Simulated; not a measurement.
**Structure optimisation: manganese, dhcp**

Level of theory: DFT, LDA (PW92), plane waves (420 eV) with PAW, scalar-relativistic. The PAW files were generated under PBE, with cores re-solved for the functional.

k-point mesh 14×14×4, Fermi-Dirac smearing 0.05 eV, starting moments 3.00 ×4 μB. Cell and atoms relax.

Starting structure:

```yaml
crystal:
  lattice:
    - [2.5517868831, 0.0, 0.0]
    - [-1.2758934415, 2.2099122658, 0.0]
    - [0.0, 0.0, 8.3341359602]
  atoms:
    - { symbol: Mn, position: [0.0, 0.0, 0.0], spin: 3.0 }
    - { symbol: Mn, position: [0.0, 0.0, 0.5], spin: 3.0 }
    - { symbol: Mn, position: [0.3333333333, 0.6666666667, 0.25], spin: 3.0 }
    - { symbol: Mn, position: [0.6666666667, 0.3333333333, 0.75], spin: 3.0 }
hamiltonian:
  xc: lda
  pseudopotentials:
    kind: paw
    paw:
      Mn: "pseudopotentials/Mn.paw"
basis:
  ecutwfc: 420
  fft_grid_basis: typed
kpoints:
  mp_grid: { grid: [14, 14, 4], shift: [0, 0, 0] }
magnetization:
  spin_polarized: true
scf:
  occupations: { method: fermi_dirac, width: 0.05 }
relax:
  max_steps: 60
  f_tol: 0.01
  cell: {}
```

**Question.** The pressure at the start is -35.2 GPa. By how much does the volume change?

**Answer.** From 11.75 to 10.04 Å³ per atom, -14.5 %. The final cell has a = 2.433 Å, c = 7.838 Å (c/a = 3.222).

**Question.** How much energy does the relaxation gain?

**Answer.** 225.6 meV per atom.

**Question.** Which magnetic state does it end in?

**Answer.** non-magnetic.

Run time: the run behind this (4 atoms in its input) took 46 s of wall time on 2 threads (processor not recorded). The program was a development build.
